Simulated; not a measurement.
An input:

```yaml
crystal:
  lattice:
    - [-1.4102138889, 1.4102138889, 1.4102138889]
    - [1.4102138889, -1.4102138889, 1.4102138889]
    - [1.4102138889, 1.4102138889, -1.4102138889]
  atoms:
    - { symbol: Ni, position: [0.0, 0.0, 0.0], spin: 0.597 }
hamiltonian:
  xc: revpbe
  pseudopotentials:
    kind: paw
    paw:
      Ni: "pseudopotentials/Ni.paw"
basis:
  ecutwfc: 420
  fft_grid_basis: typed
kpoints:
  mp_grid: { grid: [26, 26, 26], shift: [0, 0, 0] }
magnetization:
  spin_polarized: true
scf:
  occupations: { method: fermi_dirac, width: 0.05 }
```

Output

```
Engine: dft, aarch64-unknown-linux-gnu
Pseudopotentials: kind: paw
Pseudopotential: Ni, paw, valence charge 18, recommended cutoff 420 eV (normal) 
Functional definition: revPBE
  parameter kappa = 1.245
  parameter beta = 0.06672455060314922
  exchange = pbe_x(kappa = kappa, mu = beta*pi^2/3)
  correlation = pbe_c(beta = beta)
Crystal: 1 atoms, lattice volume = 11.218 Å³
Basis set: ecut = 420 eV, 225 PW (Γ)
Bands: 14, of which v1, the nominal top of the filled ones, is band 9 counted from 1 (8 counted from 0)
Symmetry: 48 space group operations
Space group: Im-3m (ITA 229), of the structure as read, at distance tolerance 2.2e-5 Å
Magnetic group: BNS 229.140 (UNI 1642), of the structure as read, at distance tolerance 2.2e-5 Å
k-points: 511 of 17576
Non-local potential: Ni, projectors of the file, l = 0: 3, l = 1: 2, l = 2: 3, l = 3: 1
PAW form: soft (Blöchl's): semilocal exchange-correlation on the pseudo side does not see the compensation charge
PAW frozen core: Ni, regenerated for the run's functional, and the local potential with it (the file was generated under x = pbe(κ = 0.804, μ = 0.2195149727645171), c = pbe(β = 0.06672455060314922))
PAW one-centre angular grid: Ni, 590 points (default); XC on 64 Gauss nodes
Initial density: superposition of atomic densities (chi_scale 0.1, normalization cell)
Starting moments: Σ|m| = 0.597 μB on 1 of 1 site
Initial wavefunctions: pseudopotential atomic-orbital guess
Functional: x = revpbe(κ = 1.245, μ = 0.2195149727645171), c = pbe(β = 0.06672455060314922)
iter 1 solved again at ethr=2.17e-3 eV; its pass at ethr=3.10e-3 eV (dr2=3.91e-1 eV) is discarded
SCF iter   1: F=—  HF=-5842.357830 eV  |F-HF|=—  |Δ(HF+E_count)|=         —  Δρ=7.65e-2 (↑1.20e-2 ↓7.65e-2)  dr2=3.96e-1  dr2_m=1.67e-1  M=0.750 μB ∫|m|=0.790 μB  β_m=0.30  ethr=2.17e-3  ⟨swp⟩=1.0  Hψ=96913  notcnv=0
Mixer restart at iter 1: flushing history
SCF iter   2: F=—  HF=-5842.360863 eV  |F-HF|=—  |Δ(HF+E_count)|=   3.03e-3  Δρ=5.13e-2 (↑5.13e-2 ↓1.60e-2)  dr2=2.16e-1  dr2_m=4.04e-2  M=0.680 μB ∫|m|=0.729 μB  β_m=0.27  ethr=2.17e-3  ⟨swp⟩=2.2  Hψ=23962  notcnv=0
SCF iter   3: F=—  HF=-5842.588211 eV  |F-HF|=—  |Δ(HF+E_count)|=   2.27e-1  Δρ=2.65e-2 (↑2.65e-2 ↓9.91e-3)  dr2=2.36e-2  dr2_m=2.61e-2  M=0.675 μB ∫|m|=0.727 μB  β_m=0.51  ethr=1.20e-3  ⟨swp⟩=2.0  Hψ=26612  notcnv=0  defer=445
SCF iter   4: F=—  HF=-5843.093073 eV  |F-HF|=—  |Δ(HF+E_count)|=   5.05e-1  Δρ=1.85e-2 (↑1.27e-2 ↓1.85e-2)  dr2=6.10e-2  dr2_m=1.80e-3  M=0.606 μB ∫|m|=0.674 μB  β_m=0.78  ethr=1.31e-4  ⟨swp⟩=2.7  Hψ=27198  notcnv=0  defer=468
SCF iter   5: F=—  HF=-5843.202338 eV  |F-HF|=—  |Δ(HF+E_count)|=   1.09e-1  Δρ=7.44e-3 (↑5.11e-3 ↓7.44e-3)  dr2=9.99e-3  dr2_m=2.23e-4  M=0.576 μB ∫|m|=0.651 μB  β_m=0.82  ethr=1.31e-4  ⟨swp⟩=2.3  Hψ=26747  notcnv=0  defer=471
SCF iter   6: F=—  HF=-5843.204210 eV  |F-HF|=—  |Δ(HF+E_count)|=   1.87e-3  Δρ=4.75e-4 (↑3.81e-4 ↓4.75e-4)  dr2=4.40e-5  dr2_m=1.68e-6  M=0.572 μB ∫|m|=0.647 μB  β_m=0.91  ethr=5.55e-5  ⟨swp⟩=2.3  Hψ=25456  notcnv=0  defer=492
SCF iter   7: F=—  HF=-5843.204222 eV  |F-HF|=—  |Δ(HF+E_count)|=   1.19e-5  Δρ=7.06e-5 (↑7.06e-5 ↓5.43e-5)  dr2=4.14e-7  dr2_m=1.60e-7  M=0.572 μB ∫|m|=0.647 μB  β_m=0.96  ethr=2.44e-7  ⟨swp⟩=2.3  Hψ=22006  notcnv=0  defer=492
SCF iter   8: F=—  HF=-5843.204222 eV  |F-HF|=—  |Δ(HF+E_count)|=   1.37e-7  Δρ=2.47e-5 (↑2.27e-5 ↓2.47e-5)  dr2=1.44e-7  dr2_m=1.52e-9  M=0.572 μB ∫|m|=0.647 μB  β_m=0.93  ethr=2.30e-9  ⟨swp⟩=2.1  Hψ=20201  notcnv=0  defer=492
SCF iter   9: F=—  HF=-5843.204222 eV  |F-HF|=—  |Δ(HF+E_count)|=   4.45e-9  Δρ=1.16e-5 (↑4.29e-6 ↓1.16e-5)  dr2=1.67e-8  dr2_m=1.48e-9  M=0.572 μB ∫|m|=0.647 μB  β_m=0.96  ethr=8.00e-10  ⟨swp⟩=2.1  Hψ=19165  notcnv=0  defer=492
SCF iter  10: F=-5843.204222 eV  HF=-5843.204222 eV  |F-HF|=8.29e-10  |Δ(HF+E_count)|=  7.58e-10  Δρ=3.10e-6 (↑9.57e-7 ↓3.10e-6)  dr2=1.07e-9  dr2_m=1.30e-10  M=0.572 μB ∫|m|=0.647 μB  ethr=9.26e-11  ⟨swp⟩=1.1  Hψ=36823  notcnv=0
SCF 1 converged in 10 iterations: F = -5843.204222 eV  dr2 = 1.07e-9
SCF converged after 10 iterations
Magnetization: 0.5721 μB (9.2860 up, 8.7140 down)
Absolute magnetization: 0.6480 μB (∫|ρ↑−ρ↓|, with the PAW one-centre terms)
Spin contamination: 0.0067 ħ² per cell (⟨S²⟩ above its minimum at these occupations)
Per-site moments (μB) at R_I (Å): [(0.606621196427575, 1.0075568683595628)]
Free energy (F): -5843.204222 eV
Harris-Foulkes:  -5843.204222 eV  (|F-HF|=8.29e-10)
Internal energy: -5843.191276 eV  (E = F + TS)
E sigma→0 (E₀):  -5843.197749 eV
Entropy (-TS):   -0.012946 eV (-12.946 meV/atom)
Fermi energy:    17.473101 eV
--- Per-component energies (eV) ---
  E_band       = -292.908629
  E_kinetic    = 281.654142
  E_local      = -3489.697252  (includes V_loc(G=0)·N_el)
  E_nonlocal   = 636.791729
  E_hartree    = 1456.975611
  E_xc         = -84.417725
  E_vxc        = -108.737668  (∫ρ·V_xc dr)
  E_paw        = -1634.499782  (= ΣΔE_a)
  E_vpaw       = -526.868848  (= ΣTr[D̂ρ^β])
  E_aug_tail   = 0.000571  (compensation charges beyond the density's cutoff)
  E_ewald      = -3009.967086
  E_core_change = -0.031482  (= ΣΔE_core)
  E_smearing   = -0.012946  (= −TS)
  E_closure    = -0.000000  (closes the sum)
  Σ components = -5843.204222   (vs F -5843.204222, Δ=0.00e0)
```

The run behind this took 8.3 s of wall time on 2 threads (processor not recorded). The program was a development build.
